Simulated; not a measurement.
# ScAl₃N₄: computed properties

Level of theory: DFT PBE, scalar-relativistic, plane waves, PAW.

Plane waves to 420 eV, a k mesh through Γ of 10×10×10 on the computed 8-atom cell and Gaussian smearing (0.02 eV); no spin polarisation.

The structure is relaxed at this level of theory with its symmetry kept, and needn't be the ground state of this composition.

```
Sc Al N
1.0
    -2.12676    2.12676    4.12908
     2.12676   -2.12676    4.12908
     2.12676    2.12676   -4.12908
Sc Al N
1 3 4
Direct
  0.00000 0.00000 0.00000
  0.50000 0.50000 0.00000
  0.75000 0.25000 0.50000
  0.25000 0.75000 0.50000
  0.73755 0.73755 0.00000
  0.26245 0.26245 0.00000
  0.50000 0.00000 0.50000
  0.00000 0.50000 0.50000
```

| Property | Result |
| --- | --- |
| Space group | I4/mmm (No. 139) |
| Volume per atom | 9.34 Å³ |
| Formation energy from the elements' standard states (uncorrected) | -1.253 eV/atom |
| Kohn–Sham band gap | 1.96 eV |
| Orbital (Löwdin) character of the top 1 eV of the valence band | N 2p 91 % |
| Orbital (Löwdin) character of the lowest 1 eV of the conduction band | Sc 3d 79 %, unprojected 11 % |
| Bader charge by site (e) | Sc (1 in the cell) 1.85, Al (1 in the cell) 2.46, Al (2 in the cell) 2.45, N (2 in the cell) -2.36, N (2 in the cell) -2.24 |

Another cell of ScAl3N4 relaxed alike, in P-4m2, lies 94 meV/atom lower, so this cell isn't the stable form at this level.

The cell was found from a structure generator's guess, not taken from experiment. Kohn–Sham gaps at this level usually fall short of measured ones. Löwdin shares on free-atom orbitals overweight diffuse shells in the empty bands.

Wall times with 8 atoms in the input, where recorded: PBE cell relaxation (2 runs), 16 to 17 s each; PBE single point, 1.8 min. They ran on one thread of Intel Xeon 6975P-C (Granite Rapids). Launch command: `dft run input.yaml --threads 1 --pin off --max-ram 2560MiB --backend cpu --events-out ev --progress --plain --runs-dir out`. The times give a sense of scale, and aren't a controlled comparison. The hosts were shared with other jobs. The program was a development build.
